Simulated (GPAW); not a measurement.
# TiO in GPAW: convergence with k mesh

Input of the first run (k mesh 2 × 2 × 2); the others differ in this setting and in those tied to it:

Contents of run.py:

```python
from ase.dft.bandgap import bandgap
from ase.io import read, write
from ase.units import GPa
from gpaw import GPAW, PW

atoms = read('POSCAR')

calc = GPAW(mode=PW(800),
            xc='PBE',
            kpts={'size': (2, 2, 2), 'gamma': True},
            occupations={'name': 'fermi-dirac', 'width': 0.05},
            nbands=19,
            convergence={'density': 1e-05, 'energy': 1e-05},
            maxiter=100,
            txt='gpaw.txt')
atoms.calc = calc
energy = atoms.get_potential_energy()
forces = atoms.get_forces()
stress = atoms.get_stress()
calc.write('gs.gpw')
write('result.traj', atoms)
print(f'Energy: {energy:.6f} eV')
print('Forces (eV/A):')
print(forces.round(4))
print('Stress (GPa):', (stress / GPa).round(3))
print('Fermi level:', round(calc.get_fermi_level(), 4), 'eV')
print(f'Gap: {bandgap(calc)[0]:.4f} eV, direct: {bandgap(calc, direct=True)[0]:.4f} eV')
```

POSCAR

```
TiO
1.0
    0.0000000000      2.4692916300      2.4692916300
    2.4692916300      0.0000000000      2.4692916300
    2.4692916300      2.4692916300      0.0000000000
Ti O
1 1
Direct
    0.0000000000      0.0000000000      0.0000000000
    0.2500000000      0.2500000000      0.2500000000
```

Potentials or basis: GPAW PAW data sets (gpaw-data 1.2.1), pw.

Run with:

```console
$ OMP_NUM_THREADS=1 python run.py
```

The cell comes from a database or a generator and needn't be the stable form of this composition.

Hardware: 1 thread of Arm Neoverse V1, on a shared host.

| k mesh | energy less the tightest run, at zero smearing (meV/atom) | pressure (GPa) | gap on the mesh (eV) | SCF cycles | CPU time (s) | peak memory (GiB) |
| --- | --- | --- | --- | --- | --- | --- |
| 2 × 2 × 2 | 21.91 | -16.64 | 0.377 | 11 | 4.3 | 0.15 |
| 3 × 3 × 3 | -29.07 | -21.14 | 0.000 | 12 | 5.2 | 0.15 |
| 4 × 4 × 4 | -6.33 | -21.76 | 0.000 | 11 | 7.3 | 0.15 |
| 5 × 5 × 5 | -11.57 | -21.46 | 0.000 | 11 | 8.6 | 0.15 |
| 6 × 6 × 6 | -1.38 | -21.20 | 0.000 | 11 | 12 | 0.16 |
| 7 × 7 × 7 | -1.67 | -21.33 | 0.000 | 11 | 15 | 0.16 |
| 8 × 8 × 8 | -0.05 | -21.33 | 0.000 | 11 | 20 | 0.16 |
| 10 × 10 × 10 | -0.63 | -21.22 | 0.000 | 11 | 32 | 0.18 |
| 12 × 12 × 12 | 0.00 | -21.33 | 0.000 | 11 | 46 | 0.2 |

Against the tightest run, the energy stays within 1 meV/atom from 8 × 8 × 8 on; the gap on the mesh stays within 0.01 eV from 3 × 3 × 3 on. Not settled before the last step: the pressure (to 0.1 GPa). Meshes of other sizes hit other points, so gaps and Fermi surfaces needn't settle smoothly. The tightest run that finished is the yardstick and may itself not be fully converged.

Caveat, for the tightest run too: so large a pressure means that the cell lies far from this level's equilibrium, or that cutoff or potentials fall short; semilocal functionals often make such compounds metallic where correlation or magnetic order opens a gap, which also shifts bond lengths.
